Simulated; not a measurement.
SbPd, a known structure type with other elements, at an estimated volume

```
Sb Pd
1.0
     0.00000    2.77293    2.77293
     2.77293    0.00000    2.77293
     2.77293    2.77293    0.00000
Sb Pd
1 1
Direct
  0.00000 0.00000 0.00000
  0.25000 0.25000 0.25000
```

Method: PBE, with U_eff = 2.35 eV on Pd d (all-electron-ortho-atomic projectors), spin-orbit coupling; PAW, plane waves to 420 eV, 7×7×7 Γ-centred mesh, fermi-dirac occupations (width 0.1 eV), atoms fixed.

The state carries no moments; the state need not be the lowest.

(1) How is the charge shared?

(2) Metal or insulator?

(3) What does the stress say?

Origin: a known structure type with other elements, at an estimated volume, so it need not be a known compound. Caveats: atoms or cell far from equilibrium; the SCF threshold is loose for a stress.

## Answers

(1) Bader charges in e: Sb +0.73, Pd -0.73. In the mean Sb gives up most and Pd takes most.

(2) It is a metal, with about 0.99 states/eV a cell as the mean within 0.25 eV of the Fermi level, mostly Sb p (70 %) and Pd d (20 %).

(3) The pressure is 31.3 GPa (compression positive), so with the atoms held at these fractions the cell would first expand.

Run time: the run behind this (2 atoms in its input) took 56 s on 2 threads (processor not recorded). The program was a development build.
